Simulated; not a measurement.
# SrTl: Core-level photoemission

Cell: a COD entry, ions relaxed with PBE at fixed cell, repeated to a supercell; a hole's nearest image is 8.1 Å away.

Space group Pm-3m (No. 221); a = 4.0320 Å.

| site | Wyckoff | site symmetry | x | y | z |
| --- | --- | --- | --- | --- | --- |
| Sr1 | 1a | m-3m | 0.0000 | 0.0000 | 0.0000 |
| Tl9 | 1b | m-3m | 0.5000 | 0.5000 | 0.5000 |

One atom of each set is listed; the run and its k-mesh use a cell of 16 atoms with edges of 8.06, 8.06, 8.06 Å.

Level of theory: DFT, PBE, plane waves and PAW, scalar-relativistic, 420 eV cutoff, Γ-centred 3×3×3 k-points, Fermi–Dirac smearing 0.05 eV.

Each value is a total-energy difference between the cell with one core hole and the ground state (ΔSCF), counted from the Fermi energy. The valence electrons get no spin in the cell with the hole, so they can't polarise against the unpaired core electron; that puts absolute values high, by some tenths of an eV and in some cases by about 1 eV.

Problem. What binding energies does the calculation give for Sr 3d, Tl 4f?

Solution. 

| line | atom | first shell | E_B (eV) | j = l + ½ / j = l − ½ (eV) |
| --- | --- | --- | --- | --- |
| Sr 3d | 1 | 8 Tl at 3.49 Å, 6 Sr at 4.03 Å | 132.7 | 132.0 / 133.7 |
| Tl 4f | 9 | 8 Sr at 3.49 Å, 6 Tl at 4.03 Å | 118.1 | 116.2 / 120.6 |

For p, d and f shells E_B is the weighted mean of the two lines, whose splitting comes from the free atom's Dirac orbitals.

Absolute PBE values can be off by an eV or more, and the 3d and 4f lines of heavy atoms by several eV. Multiplets, satellites and widths aren't calculated.

Run time: the run behind this (16 atoms in its input) took 59 s of wall time on one thread of Arm Neoverse V1. Launch command: `dft run input.yaml --threads 1 --pin off --max-ram 2560MiB --backend cpu --events-out ev --progress --plain --runs-dir out`. The host was shared, so the time is rough. The program was a development build.
